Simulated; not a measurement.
Theory: DFT PBE, scalar-relativistic, plane waves, PAW. All cells share a 420 eV cutoff and Γ-centred k meshes spaced about 0.3 Å⁻¹ or finer (0.25 for metals, 2π included). No spin polarisation.

These are static total energies at zero pressure.

Compare these two cells of Sn₂GeO₃, each relaxed at this level.

A.

Space group Pmmn:1 (No. 59). a = 4.012 Å, b = 10.676 Å, c = 4.981 Å, α = 90.00°, β = 90.00°, γ = 90.00°
```json
{"atom": "Sn", "site": "4e", "symmetry": "m..", "x": "0.0000", "y": "0.8340", "z": "0.7627"}
{"atom": "Ge", "site": "2b", "symmetry": "mm2", "x": "0.0000", "y": "0.5000", "z": "0.8004"}
{"atom": "O", "site": "4e", "symmetry": "m..", "x": "0.0000", "y": "0.6605", "z": "0.0187"}
{"atom": "O", "site": "2a", "symmetry": "mm2", "x": "0.0000", "y": "0.0000", "z": "0.0275"}
```

B.

Space group P4/nmm:1 (No. 129). a = 3.793 Å, b = 3.793 Å, c = 14.817 Å, α = 90.00°, β = 90.00°, γ = 90.00°
```tsv
atom	site	symmetry	x	y	z
Sn	2c	4mm	0.5000	0.0000	0.7344
Sn	2c	4mm	0.0000	0.5000	0.9201
Ge	2c	4mm	0.0000	0.5000	0.5876
O	4f	2mm.	0.5000	0.5000	0.6544
O	2a	-4m2	0.5000	0.5000	0.0000
```

Problem. Which placement of the atoms is lower in energy, and by how much?

Solution. A is lower, by 12 meV/atom. The two share one framework of sites and differ in which element sits where. A has space group Pmmn (No. 59), 17.8 Å³/atom and a gap of 0.74 eV on its mesh; B has space group P4/nmm (No. 129), 17.8 Å³/atom and a gap of 0.64 eV. Counting O atoms around Ge and Sn (those within 1.25 times the shortest such distance or 1.15 times the sum of covalent radii), A and B both have Sn 4, Ge 4. In A, Sn has 4 O at 2.21–2.28 Å; Ge is surrounded by 2 O at 2.03 Å and 2 O at 2.18 Å; around O on a site of symmetry m lie 1 Ge at 2.03 Å, 3 Sn at 2.25–2.28 Å and 4 O at 2.65–2.78 Å; 1 more site not described. In B, Sn on its first site has 4 O at 2.24 Å; Ge has 4 O at 2.14 Å; O on a site of symmetry 2mm has 2 Ge at 2.14 Å, 2 Sn at 2.24 Å and 4 O at 2.68 Å; 2 more sites not described. Both come from trial cells of a structure search.

Weakly bound directions are ill-defined at this level, which has no dispersion term (Pmmn, P4/nmm), and this can change margins and order among such cells. Kohn–Sham gaps at this level usually fall short of measured ones. With atoms moved at random, B (by 9 meV/atom) fell into a lower structure. A had no clear such test and can be a saddle point.

Of two of the runs behind this (PBE cell relaxation; inputs of 12 atoms), the shorter took 14 min of wall time and the longer 35 min, on one thread of Intel Xeon at 2.7 GHz. Launch command: `dft run input.yaml --threads 1 --pin off --max-ram 2560MiB --backend cpu --events-out ev --progress --plain --runs-dir out`. The hosts were shared, so the times are rough. The program was a development build.
